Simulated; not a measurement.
# KH2Cl3: a bulk modulus from differences

It was reached by relaxing an invented guess, and it needn't be the stable form of this composition.

Level of theory: DFT PBE, scalar-relativistic, plane waves, PAW. Cutoff 420 eV, Γ-centred 6×6×6 mesh (6-atom cell), Gaussian smearing of 0.02 eV, no spin polarisation.

```
K H Cl
1.0
    -2.35750    5.22461    3.12273
     2.35750   -5.22461    3.12273
     2.35750    5.22461   -3.12273
K H Cl
1 2 3
Cartesian
  0.0000 5.2246 0.3006
  0.0000 1.1927 0.6544
  0.0000 9.2565 0.6544
  0.0000 1.9527 1.8148
  2.3575 3.2719 -1.3079
  0.0000 0.0000 5.4905
```

The cell was set to several volumes, with shape and atoms relaxed at each where symmetry leaves them free. Pressure is positive in compression, and energies count from the lowest row.

```tsv
row	V (Å³/atom)	P (GPa)	ΔE (meV/atom)	gap on mesh (eV)
1	22.565	1.19	9.9	5.80
2	23.334	?	?	?
3	24.103	0.48	2.1	5.67
4	24.873	0.21	0.5	5.61
5	25.642	0.00	0.0	5.55
6	26.411	-0.16	0.4	5.50
7	27.180	-0.31	1.6	5.45
8	28.206	-0.39	3.8	5.40
```

**Question.** Find B = −V·ΔP/ΔV from rows 4 and 6 and from rows 1 and 3, and from the two its slope B′ and its value B0 at zero pressure.

**Answer.** Rows 4 and 6 give −(24.873 + 26.411)/2 × (-0.16 − (0.21))/(26.411 − 24.873) = 6.2 GPa at a mean pressure of 0.02 GPa. Rows 1 and 3 give −(22.565 + 24.103)/2 × (0.48 − (1.19))/(24.103 − 22.565) = 10.8 GPa at a mean pressure of 0.83 GPa. So B′ = (10.8 − 6.2)/(0.83 − (0.02)) = 5.68 and B0 = 6.2 − 5.68 × (0.02) = 6.1 GPa. A third-order Birch–Murnaghan fit to all the energies gives B0 = 6.2 GPa and B′ = 6.8.

**Question.** Estimate the pressure and energy of row 2.

**Answer.** From row 5, V0 = 25.642 × (1 + (0.00)/6.1) = 25.642 Å³/atom. Murnaghan's form P = (B0/B′)·[(V0/V)^B′ − 1] gives (6.1/5.68) × [(25.642/23.334)^5.68 − 1] = 0.76 GPa; the computed pressure is 0.80 GPa, so the estimate is off by -0.04 GPa. The work of compression from row 3, with the mean of the two pressures, gives ΔE = 2.1 + (0.76 + 0.48)/2 × (24.103 − 23.334)/160.2 × 1000 = 5.1 meV/atom (1 eV/Å³ = 160.2 GPa); the computed value is 5.2 meV/atom.

**Question.** Fit the gap against pressure through the other rows and estimate it at the computed pressure of row 2.

**Answer.** Over the 7 rows the mean pressure is 0.1457 GPa and the mean gap is 5.569 eV. The sums of products of deviations are S_xx = 1.816 and S_xy = 0.4463, so the slope is 0.4463/1.816 = 0.2458 (r = 0.98, rms misfit 0.02 eV). At 0.80 GPa the line gives 5.569 + (0.2458) × (0.80 − 0.1457) = 5.73 eV. The computed value is 5.73 eV, so the line is off by 0.00 eV, less than the largest miss among the fitted rows (0.04 eV).

Kohn–Sham gaps at this level usually fall short of measured ones. All volumes keep the k mesh of the relaxed cell. A later test with randomly moved atoms came back to the same energy, though modes that don't fit the test's cell weren't probed.

Wall times with 6 atoms in the input, where recorded: PBE fixed-volume relaxation (7 runs), 46 to 92 s each; PBE cell relaxation (2 runs), 28 to 83 s each. They ran on one thread of Intel Xeon Platinum 8488C (Sapphire Rapids). Launch command: `dft run input.yaml --threads 1 --pin off --max-ram 2560MiB --backend cpu --events-out ev --progress --plain --runs-dir out`. The times give a sense of scale, and aren't a controlled comparison. The hosts were shared with other jobs. The program was a development build.
